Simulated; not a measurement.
**Formation energy of EuN (WC-type structure)**

Method: r²SCAN, scalar-relativistic; collinear spin; PAW, 500 eV, 12×12×12 k-mesh, Gaussian smearing of 0.05 eV. The datasets are the program's generated set soft_2.

This is a trial structure; measured cells of the compound in the Crystallography Open Database are in space group Fm-3m (rock salt).

The structure is hexagonal, space group P-6m2 (No. 187). The conventional cell has a = 3.438 Å, b = 3.438 Å, c = 3.133 Å, α = 90.00°, β = 90.00°, γ = 120.00°. Eu (site symmetry -6m2) is surrounded by 6 N at 2.53 Å. N (site symmetry -6m2) is surrounded by 6 Eu at 2.53 Å. (Shells end 15 % past the nearest neighbour.)

The elements were computed in their standard states (gases as isolated molecules) with the same datasets, cutoff and functional. The compound's run is ferromagnetic, with site spin moments Eu 6.32; N -0.54 μB. Absolute energies hang on the potentials; compare differences alone.

Energy of the relaxed cell (2 atoms, smearing extrapolated to zero): -9166.561 eV. Elements, in eV/atom: Eu -8780.168, N -384.812.

Problem. What is the formation energy?

Solution. [-9166.561 − (1 × -8780.168 + 1 × -384.812)] / 2 = -0.79 eV/atom, or -76 kJ per mole of atoms.

The value is for 0 K, without zero-point energy and without any correction for the binding of gas molecules. The functional's error in the binding of N₂ enters directly. A negative value shows stability against the elements alone, not against other compounds or structures.

Bader charges against formal ones: Eu +1.60 (+3), N −1.60 (−3). The cations give up 53 % of the formal charge; Bader charges stay under formal ones because the anions' density reaches into the cations' basins, the more so the higher the formal charge and the softer the anion.

Formal charges Eu³⁺, N³⁻ leave Eu³⁺ with an open 4f⁶ shell. Nothing in this functional splits the part-filled shell enough, so f states lie at the Fermi level.

Without a U the 4f levels of Eu lie too near the Fermi level, so their share of the states there, and what hangs on it, is overstated. For elements this heavy, spin–orbit coupling would shift levels and gaps; it isn't included here. The run wasn't fully tested for a lower electronic state. Site moments are of spin, integrated over atomic spheres. For an f⁶ shell, the formal count of Eu here, Hund's rules give L = S = 3 and J = 0, a non-magnetic ion. Spin-polarised DFT, with or without U, favours a large spin moment instead, a known failure, so moments and magnetic energies here aren't predictions. The moments were started parallel, and the real magnetic order may be another.

The r2SCAN single point behind this (2 atoms in its input) needed 2.9 min on 2 threads of Arm Neoverse V2, with a peak memory of 1.8 GiB. Launch command: `dft run input.yaml --threads 2 --pin off --max-ram 2662MiB --backend cpu --events-out ev --progress --plain --runs-dir out`. The host was shared, so the time is rough. The program was a development build.
